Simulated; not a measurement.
# Trial structures of HCl: starts and ends

Computed with DFT PBE+D3(BJ), scalar-relativistic, plane waves, PAW. Settings: cutoff 420 eV, Γ-centred meshes spaced at most about 0.3 Å⁻¹, and about 0.25 Å⁻¹ or finer for metals (2π included), Gaussian smearing. No spin polarisation in the final relaxations.

Each guess was relaxed in cell and atoms at zero pressure, within the symmetry of its start. Temperature and zero-point effects are left out. Coordination counts Cl atoms around H (those within 1.25 times the shortest such distance or 1.15 times the sum of covalent radii, 1.27 where that leaves under three; the shortest distance is added where it exceeds 1.18 times the sum of covalent radii).

| guess | made from | start group | V start (Å³/atom) | end group | V end (Å³/atom) | coordination at the end | gap on mesh (eV) | E over the lowest end (meV/atom) |
| --- | --- | --- | --- | --- | --- | --- | --- | --- |
| 1 | VP type | P6_3/mmc | 14.8 | P6_3/mmc (anti-nickel arsenide) | 12.1 | H 6 from 2.3 Å | 0 | 1014 |
| 2 | NiAs type | P6_3/mmc | 15.1 | ? | ? | ? | ? | ? |
| 3 | ZrTe type | P-6m2 | 16.7 | P-6m2 (tungsten carbide) | 11.9 | H 6 from 2.3 Å | 0 | 1022 |
| 4 | random cell | P6/mmm | 13.4 | P6/mmm | 20.9 | H 2 | 2.48 | 0 |
| 5 | GdHg type | Pm-3m | 17.2 | Pm-3m (caesium chloride) | 12.2 | H 8 from 2.5 Å | 0 | 1394 |
| 6 | PdO type | P4_2/mmc | 18.5 | P4_2/mmc | 14.0 | H 4 from 2.1 Å | 0 | 767 |

Guess 2 as it starts:

```yaml
crystal:
  lattice:
    - [3.65778, 0.00000, 0.00000]
    - [-1.82889, 3.16773, 0.00000]
    - [0.00000, 0.00000, 5.22540]
  atoms:
    - { symbol: H, position: [0.00000, 0.00000, 0.00000] }
    - { symbol: H, position: [0.00000, 0.00000, 0.50000] }
    - { symbol: Cl, position: [0.33333, 0.66667, 0.25000] }
    - { symbol: Cl, position: [0.66667, 0.33333, 0.75000] }
```

Q: Predict the end of this guess and its energy over the lowest end.

A: It ends in space group P6_3/mmc (No. 194), with a = 3.158 Å, c = 5.210 Å, 11.3 Å³/atom and no gap. It lies 0.84 eV/atom over the lowest end, above guess 6 and below guess 1. Counting Cl atoms around H, this end has H 6 from 2.2 Å and the lowest (guess 4) has H 2.

```yaml
crystal:
  lattice:
    - [3.15814, 0.00000, 0.00000]
    - [-1.57907, 2.73503, 0.00000]
    - [0.00000, 0.00000, 5.21014]
  atoms:
    - { symbol: H, position: [0.00000, 0.00000, 0.00000] }
    - { symbol: H, position: [0.00000, 0.00000, 0.50000] }
    - { symbol: Cl, position: [0.33333, 0.66667, 0.25000] }
    - { symbol: Cl, position: [0.66667, 0.33333, 0.75000] }
```

Formation energies are uncorrected and refer to the elements' standard structures at the same level (Cl₂, H₂ as molecules).

Q: Is the lowest end bound against the elements?

A: Yes: its formation energy is −0.272 eV/atom. A negative formation energy is needed for stability but isn't enough: competing phases decide.

For metals, differences of a few meV/atom aren't resolved. Kohn–Sham gaps at this level usually fall short of measured ones. The zero gap of P4_2/mmc may come from the functional, which often closes small gaps, or the cell may be a true semimetal. A magnetic state wasn't ruled out in cells without spin, among them Pm-3m. With hydrogen, zero-point motion can shift formation energies by some tens of meV/atom. Cells relaxed within their symmetry can be saddle points. The part of the Crystallography Open Database at hand lists HCl in space groups No. 36, 69, 225; no cell shown has one of them. Some types were kept out of the candidates beforehand, so the set may lack a known form.

Timing: 6 of the runs behind this (PBE+D3(BJ) cell relaxation; inputs of 2 to 4 atoms) took 20 s to 2.4 min of wall time each (median 49 s), on one thread of AMD EPYC (Zen 3). Launch command: `dft run input.yaml --threads 1 --pin off --max-ram 2560MiB --backend cpu --events-out ev --progress --plain --runs-dir out`. The hosts were shared, so the times are rough. The program was a development build.
